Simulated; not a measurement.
# Cu/C/Cu: current against voltage, part 2 of 5

Aim: the current through Cu/C/Cu at finite bias, with the potential solved under that bias. Both electrodes are Cu fcc(111); the barrier is C diamond(111) (whole bilayers). In the first transport cell, after relaxation, the nearest pair of electrode and barrier is Cu–C at 2.04 Å, along the normal, at the lower face and Cu–C at 2.04 Å, along the normal, at the upper one. All share a net of side 2.567 Å, which strains the lower electrode by +0.0 % and the barrier by +1.7 %, against typed lattice constants near PBE's. The first steps treat the bulk electrodes alone.

PBE DFT, plane waves, PAW files (the session's first sound run).

So far. Step 2 (Layer spacing of the electrode): Little changed from the start: no atom moved by 0.005 Å and no cell edge by 0.1 %.

**3. Relaxing the interfaces**

System of this step: Cu/C/Cu. The cell holds 16 atoms: 8 Cu and 8 C. Its edges and angles: a = 2.567 Å, b = 2.567 Å, c = 39.454 Å, α = 90.0°, β = 90.0°, γ = 120.0°. Vacuum lies along c.

The starting distances are typed guesses, too rough for a quantity that is exponential in distance. A short slab in vacuum serves: only the barrier and the layers next to it are taken over, and later cells can add or drop layers in the barrier's middle. The dipole correction removes the field that unlike faces would set up across the vacuum.

File input.yaml:

```yaml
crystal:
  lattice:
    - [2.567, 0.0, 0.0]
    - [-1.2835, 2.2230872115, 0.0]
    - [0.0, 0.0, 39.4535170811]
  atoms:
    - { symbol: Cu, position: [0.0, 0.0, 0.2027702621] }
    - { symbol: Cu, position: [0.33333333, 0.66666667, 0.2558876002] }
    - { symbol: Cu, position: [0.66666667, 0.33333333, 0.3090049383] }
    - { symbol: Cu, position: [0.0, 0.0, 0.3621222763] }
    - { symbol: C, position: [0.0, 0.0, 0.4161098586] }
    - { symbol: C, position: [0.33333333, 0.66666667, 0.4290160342] }
    - { symbol: C, position: [0.33333333, 0.66666667, 0.467734561] }
    - { symbol: C, position: [0.66666667, 0.33333333, 0.4806407366] }
    - { symbol: C, position: [0.66666667, 0.33333333, 0.5193592634] }
    - { symbol: C, position: [0.0, 0.0, 0.532265439] }
    - { symbol: C, position: [0.0, 0.0, 0.5709839658] }
    - { symbol: C, position: [0.33333333, 0.66666667, 0.5838901414] }
    - { symbol: Cu, position: [0.33333333, 0.66666667, 0.6378777237] }
    - { symbol: Cu, position: [0.66666667, 0.33333333, 0.6909950617] }
    - { symbol: Cu, position: [0.0, 0.0, 0.7441123998] }
    - { symbol: Cu, position: [0.33333333, 0.66666667, 0.7972297379] }
kpoints:
  mp_grid: { grid: [12, 12, 1] }
scf:
  occupations: { method: fermi_dirac, width: 0.1 }
  max_iter: 150
hamiltonian:
  xc: pbe
efield:
  axis: 3
  dipole_correction: true
relax:
  f_tol: 0.04
  max_steps: 60
output:
  forces: true
```

Command:

```bash
dft run input.yaml --threads 4 --pin off --max-ram 16384MiB --backend cpu --events-out ev --progress --plain --runs-dir out
```

Numbers of over 12 decimals in the logs are rounded to 6 here.

The program printed:

```text
[...]
Crystal: 16 atoms, lattice volume = 225.148 Å³
Basis set: ecut = 420 eV, 4493 PW (Γ), exchange–correlation on 36×36×540 points (8 copies of the dense FFT grid, shifted against one another)
Bands: 111, of which v1, the nominal top of the filled ones, is band 92 counted from 1 (91 counted from 0)
Symmetry: 6 space group operations
k-points: 19 of 144 (time reversal used)
[...]
SCF iter   1: F=—  HF=-55004.750274 eV  |F-HF|=—  |Δ(HF+E_count)|=         —  Δρ=1.98e-2  dr2=2.72e1  ethr=1.77e-3  p=0.000 e·Å  D=6.44e-13 V/Å  ΔV_dip=-0.00 eV  dr2_dipole=5.25e-10  V_vac-E_F(+/−)=5.17/5.17 eV  ⟨swp⟩=6.4  Hψ=8159  notcnv=0  defer=92
efield: sawtooth ramp at fractional position 0.9500 (placed from the atoms, in the widest stretch of the axis that holds none; the zero of the levels goes with the place), width 0.1000; the density the first Hamiltonian is built on has a dipole p = 0.000 e·Å; the dipole correction subtracts the counter field D = 6.44e-13 V/Å, which shifts the + side's vacuum level by -0.00 eV against the − side's; the planar-averaged density in the ramp window peaks in size at 8.1e-5 e/Å³
[...]
SCF iter   2: F=—  HF=-55004.887478 eV  |F-HF|=—  |Δ(HF+E_count)|=   1.37e-1  Δρ=2.48e-2  dr2=5.83e1  ethr=1.77e-3  p=-0.000 e·Å  D=-4.52e-6 V/Å  ΔV_dip=0.00 eV  dr2_dipole=8.35e-7  V_vac-E_F(+/−)=4.15/4.15 eV  ⟨swp⟩=2.4  Hψ=2623  notcnv=0  defer=192
[...]
SCF iter  11: F=-55004.142389 eV  HF=-55004.142420 eV  |F-HF|=3.02e-5  |Δ(HF+E_count)|=   3.88e-6  Δρ=9.33e-5  dr2=2.74e-5  ethr=2.17e-8  p=0.000 e·Å  D=7.46e-8 V/Å  ΔV_dip=-0.00 eV  dr2_dipole=6.33e-12  V_vac-E_F(+/−)=4.82/4.82 eV  ⟨swp⟩=5.1  Hψ=7484  notcnv=0
SCF 1 converged in 11 iterations: F = -55004.142389 eV  dr2 = 2.74e-5
[...]
relax step   1: F+E_penalty+E_count = -55004.14238939 eV  Δ(F+E_penalty+E_count) = +0.000e0 eV  max|allowed force component| = 2.390e0 eV/Å  Δτ_max = 0.0000 Å  (11 SCF iters, dr2 threshold 4.00e-5 eV, accepted)
[...]
SCF iter   1: F=—  HF=-55004.420870 eV  |F-HF|=—  |Δ(HF+E_count)|=         —  Δρ=1.26e-2  dr2=3.65e-1  ethr=1.86e-4  p=0.000 e·Å  D=7.46e-8 V/Å  ΔV_dip=-0.00 eV  dr2_dipole=7.83e-11  V_vac-E_F(+/−)=4.75/4.75 eV  ⟨swp⟩=1.7  Hψ=7751  notcnv=0  defer=145
efield: sawtooth ramp at fractional position 0.9500 (handed on by an earlier solve), width 0.1000; the density the first Hamiltonian is built on has a dipole p = 0.000 e·Å; the dipole correction subtracts the counter field D = 7.46e-8 V/Å, which shifts the + side's vacuum level by -0.00 eV against the − side's; the planar-averaged density in the ramp window peaks in size at 3.4e-5 e/Å³
[...]
SCF iter   2: F=—  HF=-55004.394046 eV  |F-HF|=—  |Δ(HF+E_count)|=   2.68e-2  Δρ=1.38e-2  dr2=3.61e-1  ethr=1.86e-4  p=0.000 e·Å  D=1.25e-7 V/Å  ΔV_dip=-0.00 eV  dr2_dipole=2.85e-13  V_vac-E_F(+/−)=4.96/4.96 eV  ⟨swp⟩=2.4  Hψ=3729  notcnv=0  defer=145
[...]
SCF iter  10: F=-55004.327784 eV  HF=-55004.327831 eV  |F-HF|=4.73e-5  |Δ(HF+E_count)|=   9.14e-6  Δρ=7.90e-5  dr2=4.81e-5  ethr=2.81e-8  p=0.000 e·Å  D=1.53e-8 V/Å  ΔV_dip=-0.00 eV  dr2_dipole=1.52e-14  V_vac-E_F(+/−)=4.82/4.82 eV  ⟨swp⟩=4.5  Hψ=6568  notcnv=0
SCF 2 converged in 10 iterations: F = -55004.327784 eV  dr2 = 4.81e-5
relax step   2: F+E_penalty+E_count = -55004.32778413 eV  Δ(F+E_penalty+E_count) = -1.854e-1 eV  max|allowed force component| = 9.101e-1 eV/Å  Δτ_max = 0.0901 Å  (10 SCF iters, dr2 threshold 1.00e-4 eV, accepted)
SCF iter   1: F=—  HF=-55004.389087 eV  |F-HF|=—  |Δ(HF+E_count)|=         —  Δρ=5.32e-3  dr2=8.01e-2  ethr=3.00e-4  p=0.000 e·Å  D=1.53e-8 V/Å  ΔV_dip=-0.00 eV  dr2_dipole=6.29e-11  V_vac-E_F(+/−)=4.80/4.80 eV  ⟨swp⟩=4.4  Hψ=4649  notcnv=0  defer=167
[...]
SCF iter   8: F=-55004.371736 eV  HF=-55004.371750 eV  |F-HF|=1.36e-5  |Δ(HF+E_count)|=   1.65e-6  Δρ=6.65e-5  dr2=1.68e-5  ethr=2.50e-8  p=-0.000 e·Å  D=-2.78e-8 V/Å  ΔV_dip=0.00 eV  dr2_dipole=1.74e-12  V_vac-E_F(+/−)=4.81/4.81 eV  ⟨swp⟩=4.1  Hψ=6523  notcnv=0
SCF 3 converged in 8 iterations: F = -55004.371736 eV  dr2 = 1.68e-5
relax step   3: F+E_penalty+E_count = -55004.37173641 eV  Δ(F+E_penalty+E_count) = -4.395e-2 eV  max|allowed force component| = 3.342e-1 eV/Å  Δτ_max = 0.0392 Å  (8 SCF iters, dr2 threshold 5.18e-5 eV, accepted)
[...]
relax step   4: F+E_penalty+E_count = -55004.37739610 eV  Δ(F+E_penalty+E_count) = -5.660e-3 eV  max|allowed force component| = 1.927e-2 eV/Å  Δτ_max = 0.0131 Å  (7 SCF iters, dr2 threshold 1.51e-5 eV, accepted)
[...]
SCF iter   5: F=-55004.377404 eV  HF=-55004.377404 eV  |F-HF|=8.44e-9  |Δ(HF+E_count)|=   1.49e-7  Δρ=4.47e-6  dr2=5.83e-8  ethr=5.43e-11  p=-0.000 e·Å  D=-4.23e-9 V/Å  ΔV_dip=0.00 eV  dr2_dipole=6.06e-13  V_vac-E_F(+/−)=4.81/4.81 eV  ⟨swp⟩=4.2  Hψ=9352  notcnv=0
SCF 5 converged in 5 iterations: F = -55004.377404 eV  dr2 = 5.83e-8
relax step   5: F+E_penalty+E_count = -55004.37740420 eV  Δ(F+E_penalty+E_count) = -8.103e-6 eV  max|allowed force component| = 1.843e-2 eV/Å  Δτ_max = 0.0000 Å  (5 SCF iters, accepted)
SCF converged after 5 iterations
Free energy (F): -55004.377404 eV
[...]
Internal energy: -55004.210382 eV  (E = F + TS)
E sigma→0 (E₀):  -55004.293893 eV
Entropy (-TS):   -0.167022 eV (-10.439 meV/atom)
Fermi energy:    7.877537 eV
Dipole field:    D = -0.000001 V/Å  (p = -0.000001 e·Å, saw-weighted, corrected)
Work function:   Φ+ = 4.8107 eV   Φ− = 4.8107 eV
Levels:          The Fermi level and band energies are counted from a zero that moves with the ramp; work functions are not
[...]
--- Forces (eV/Å), atoms counted from 1 ---
  atom   1  Cu     0.00000000     0.00000000     0.00029660
  atom   2  Cu     0.00000000    -0.00000000     0.00081321
  atom   3  Cu     0.00000000     0.00000000     0.00148393
  atom   4  Cu     0.00000000    -0.00000000    -0.00572326
  atom   5  C      0.00000000    -0.00000000     0.00272582
  atom   6  C     -0.00000000     0.00000000    -0.01842506
  atom   7  C      0.00000000    -0.00000000     0.01716413
  atom   8  C      0.00000000     0.00000000    -0.00216976
  atom   9  C      0.00000000    -0.00000000     0.00216954
  atom  10  C      0.00000000     0.00000000    -0.01716374
  atom  11  C     -0.00000000    -0.00000000     0.01842427
  atom  12  C      0.00000000     0.00000000    -0.00272520
  atom  13  Cu     0.00000000     0.00000000     0.00572344
  atom  14  Cu     0.00000000    -0.00000000    -0.00148392
  atom  15  Cu     0.00000000     0.00000000    -0.00081319
  atom  16  Cu     0.00000000    -0.00000000    -0.00029665
  max |Σ_I F_I| component: 1.69e-7 eV/Å
--- Relaxed structure (5 steps of the walk, 5 accepted, 0 SCFs on fresh bases) ---
  F+E_penalty+E_count = -55004.37740420 eV   max|allowed force component| = 1.843e-2 eV/Å
  atoms:
    - { symbol: Cu, position: [-1.8503717059853013e-17, -2.949029909160572e-17, 0.206071] }
    - { symbol: Cu, position: [0.333333, 0.666667, 0.258485] }
    - { symbol: Cu, position: [0.666667, 0.333333, 0.311142] }
[...]
- { symbol: C, position: [-1.8503717059853013e-17, -2.9490299091605714e-17, 0.415919] }
    - { symbol: C, position: [0.333333, 0.666667, 0.427151] }
    - { symbol: C, position: [0.333333, 0.666667, 0.467567] }
    - { symbol: C, position: [0.666667, 0.333333, 0.480176] }
    - { symbol: C, position: [0.666667, 0.333333, 0.519824] }
    - { symbol: C, position: [-1.8503717059853013e-17, -2.949029909160572e-17, 0.532433] }
[...]
- { symbol: C, position: [0.333333, 0.666667, 0.584081] }
    - { symbol: Cu, position: [0.333333, 0.666667, 0.635866] }
    - { symbol: Cu, position: [0.666667, 0.333333, 0.688858] }
[...]
- { symbol: Cu, position: [0.333333, 0.666667, 0.793929] }
```

Wall time 56 s (4 threads of Arm Neoverse V2, shared host); peak memory 0.98 GiB; 3.7 min of CPU time.

Relaxation path:

```tsv
step	energy less that of the first step (eV)	largest force component (eV/Å)
1	0.0000	2.3896
2	-0.1854	0.9101
3	-0.2293	0.3342
4	-0.2350	0.0193
5	-0.2350	0.0184
```

The run keeps the 6 symmetry operations that it works with, so distortions that break them were not tested.

The atoms that moved most (Å):

```tsv
atom	dx	dy	dz	length
Cu1	0.000	0.000	0.130	0.130
Cu16	0.000	0.000	-0.130	0.130
Cu2	0.000	0.000	0.102	0.102
Cu15	0.000	0.000	-0.102	0.102
Cu14	0.000	0.000	-0.084	0.084
Cu3	0.000	0.000	0.084	0.084
Cu13	0.000	0.000	-0.079	0.079
Cu4	0.000	0.000	0.079	0.079
```

Numbers from this step:

- free energy: -55004.3774 eV
- Fermi energy: 7.878 eV
- work function, upper face: 4.811 eV
- work function, lower face: 4.811 eV
- dipole moment: -1.23e-6 e·Å
- dipole field: -9.91e-7 V/Å

The largest force component on a free atom ends at 0.018 eV/Å. The work functions of the outer faces are 4.81 and 4.81 eV.

(Continued in part 3 of 5.)

[Logs are printed without paths, hosts, clocks, repeated set-up lines and the standing remarks that a program may print on its own settings, such as how far it seeks lower states.]

[Hosts, paths, dates, database ids (printed as entryN), source tags and the programs' standing remarks are cut or masked in the printed files.]
